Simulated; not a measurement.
## ⁶⁷Zn NMR of the central transition in LiNbZnO4

Cell: a structure deposited in the COD whose atoms were relaxed with PBE, the cell held.

```cif
data_LiNbZnO4
_symmetry_space_group_name_H-M 'P4_322'
_symmetry_Int_Tables_number 95
_cell_length_a 6.0804
_cell_length_b 6.0804
_cell_length_c 8.3988
_cell_angle_alpha 90.000
_cell_angle_beta 90.000
_cell_angle_gamma 90.000
loop_
_atom_site_label
_atom_site_type_symbol
_atom_site_symmetry_multiplicity
_atom_site_Wyckoff_symbol
_atom_site_fract_x
_atom_site_fract_y
_atom_site_fract_z
Li Li 4 a 0.2179 0.0000 0.2500
Nb Nb 4 b 0.5000 0.2133 0.0000
Zn Zn 4 c 0.2581 0.2581 0.6250
O13 O 8 d 0.2619 0.0171 0.9979
O21 O 8 d 0.2651 0.4818 0.0162
```

One atom of each set is listed.

All values are calculated (DFT, r2SCAN, plane waves and PAW, scalar-relativistic, 500 eV cutoff, Γ-centred 4×4×3 k-points, Fermi–Dirac smearing 0.02 eV), not measured.

⁶⁷Zn has I = 5/2 and Q = 122.0 mb (Pyykkö 2018); at 16.4 T its Larmor frequency is ν₀ = 43.8 MHz. Only the quadrupole interaction is simulated: positions count from each site's isotropic chemical shift, and J coupling is left out, as are shift anisotropy and dipolar coupling, which fast spinning averages.

Simulated pattern of one Zn site (fast magic-angle spinning, Gaussian broadening 0.05 kHz):

(offset (kHz), height): (-1.594, 0), (-1.552, 0), (-1.509, 4), (-1.467, 8), (-1.425, 9), (-1.382, 9), (-1.340, 9), (-1.298, 9), (-1.255, 12), (-1.213, 22), (-1.171, 27), (-1.129, 29), (-1.086, 30), (-1.044, 32), (-1.002, 34), (-0.959, 37), (-0.917, 42), (-0.875, 52), (-0.832, 92), (-0.790, 100), (-0.748, 79), (-0.706, 72), (-0.663, 70), (-0.621, 71), (-0.579, 75), (-0.536, 86), (-0.494, 96), (-0.452, 78), (-0.409, 65), (-0.367, 58), (-0.325, 53), (-0.283, 50), (-0.240, 47), (-0.198, 44), (-0.156, 42), (-0.113, 40), (-0.071, 35), (-0.029, 12), (0.014, 1), (0.056, 0)

**Question.** Which |C_Q| and η does the pattern imply?

**Answer.** The pattern spans 1.47 kHz before broadening and its centre of gravity is at -0.635 kHz, which fixes P_Q; the places of the horns and steps fix η. That gives P_Q = 2.15 MHz, |C_Q| = 2.05 MHz and η = 0.56. The sign of C_Q can't be read from the pattern.

With these PAW files V_zz is typically within 2 to 3 % of all-electron values, but misses above 10 % occur on Zn.

Run time: the run behind this (28 atoms in its input) took 85 s of wall time on one thread of Intel Xeon 6975P-C (Granite Rapids). The command was `dft run input.yaml --threads 1 --pin off --max-ram 3072MiB --backend cpu --events-out ev --progress --plain --runs-dir out`. The host was shared, so the time is rough. The program was a development build.
